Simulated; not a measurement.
System: TaC (rock salt type, first atom moved by 0.06 Å along [111]), 2 atoms in the cell.

```yaml
crystal:
  lattice:
    - [0.00000, 2.24000, 2.24000]
    - [2.24000, 0.00000, 2.24000]
    - [2.24000, 2.24000, 0.00000]
  atoms:
    - { symbol: Ta, position: [0.00773, 0.00773, 0.00773] }
    - { symbol: C, position: [0.50000, 0.50000, 0.50000] }
```
Lattice in Å, positions in fractions of it.

Code and potentials: built-in PAW hard set, 700 eV. Settings: k-mesh 4×4×4 Γ-centred; Fermi–Dirac smearing of 0.1 eV; no spin polarisation; no spin–orbit coupling. For HSE06: exchange singularity: Wigner-Seitz.

One run gave:

```
Pressure : -5.24 GPa
```

```
atom  Fx (eV/Å)  Fy (eV/Å)  Fz (eV/Å)
 Ta1     -0.333     -0.333     -0.333
  C2      0.333      0.333      0.333
```

(1) Which level of theory was it?
A. HSE06
B. PBE

Answers

(1) A. All runs:

| level | pressure (GPa) | rms force (eV/Å) |
| --- | --- | --- |
| PBE | 0.78 | 0.529 |
| HSE06 | -5.24 | 0.577 |

The stress includes the program's correction for the finite plane-wave basis.

The k-mesh is coarse, so these values belong to this mesh and can lie far from the converged ones. Potentials made with PBE were used with another functional (at least in: built-in PAW hard set, 700 eV (HSE06)).

One of the runs behind this (2 atoms in its input), took 2.1 s of wall time on one thread (processor not recorded). The command was `dft run input.yaml --threads 1`. The host was shared, and the program was a development build.
